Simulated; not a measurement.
Computed with an electronic-structure code, DFT PBE, scalar-relativistic, plane waves, PAW. All cells share a 420 eV cutoff and Γ-centred k meshes spaced at most about 0.3 Å⁻¹ (2π included). No spin polarisation.

All energies are static (0 K, no zero-point motion).

Compare these two cells of AlGa3P4, each relaxed at this level.

A.

```xyz
8
Lattice="5.5072 0.0000 0.0000 0.0000 5.5072 0.0000 0.0000 0.0000 5.5072" Properties=species:S:1:pos:R:3 pbc="T T T"
Al    0.0000    0.0000    0.0000
Ga    2.7536    0.0000    2.7536
Ga    2.7536    2.7536    0.0000
Ga    0.0000    2.7536    2.7536
P     4.1332    1.3740    1.3740
P     4.1332    4.1332    4.1332
P     1.3740    1.3740    4.1332
P     1.3740    4.1332    1.3740
```

B.

```xyz
8
Lattice="3.8956 0.0000 0.0000 0.0000 3.8956 0.0000 0.0000 0.0000 11.0071" Properties=species:S:1:pos:R:3 pbc="T T T"
Al    1.9478    1.9478    5.5036
Ga    0.0000    0.0000    8.2556
Ga    1.9478    1.9478    0.0000
Ga    0.0000    0.0000    2.7515
P     1.9478    0.0000    9.6318
P     0.0000    1.9478    1.3753
P     1.9478    0.0000    4.1338
P     0.0000    1.9478    6.8733
```

Question: Which placement of the atoms is lower in energy, and by how much?

Answer: They are level within the accuracy (under 1 meV/atom apart). The two share one framework of sites and differ in which element sits where. A has Al and Ga ordered on zinc blende sites, space group P-43m (No. 215), 20.9 Å³/atom and a gap of 1.64 eV on its mesh; B has Al and Ga ordered on zinc blende sites, space group P-4m2 (No. 115), 20.9 Å³/atom and a gap of 1.62 eV. Counting P atoms around Al and Ga (those within 1.25 times the shortest such distance or 1.15 times the sum of covalent radii, 1.27 where that leaves under three), A and B both have Al 4, Ga 4. Both come from invented guesses. Shaken at random and relaxed again, B came back.

Kohn–Sham gaps at this level usually fall short of measured ones. Cells without such a test can be saddle points.
